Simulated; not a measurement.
## La, bcc: geometry optimisation

Method: DFT, BLYP, plane waves (420 eV) with PAW, scalar-relativistic. The PAW files were generated under PBE, with cores re-solved for the functional.

k-point mesh 11×11×11, Fermi-Dirac smearing 0.1 eV, no spin polarisation. Cell and atoms relax.

Starting structure:

```
La
1.0
    -2.10700    2.10700    2.10700
     2.10700   -2.10700    2.10700
     2.10700    2.10700   -2.10700
La
1
Direct
  0.00000 0.00000 0.00000
```

Task: What cell does the relaxation end in?

Result: Im-3m with a = 4.334 Å; 40.70 Å³ per atom against 37.42 at the start (8.8 %).

Task: How much energy does the relaxation gain?

Result: 23.1 meV per atom.

Timing: the BLYP relaxation behind this took 5.2 s (wall time) on 2 threads (processor not recorded). The program was a development build.
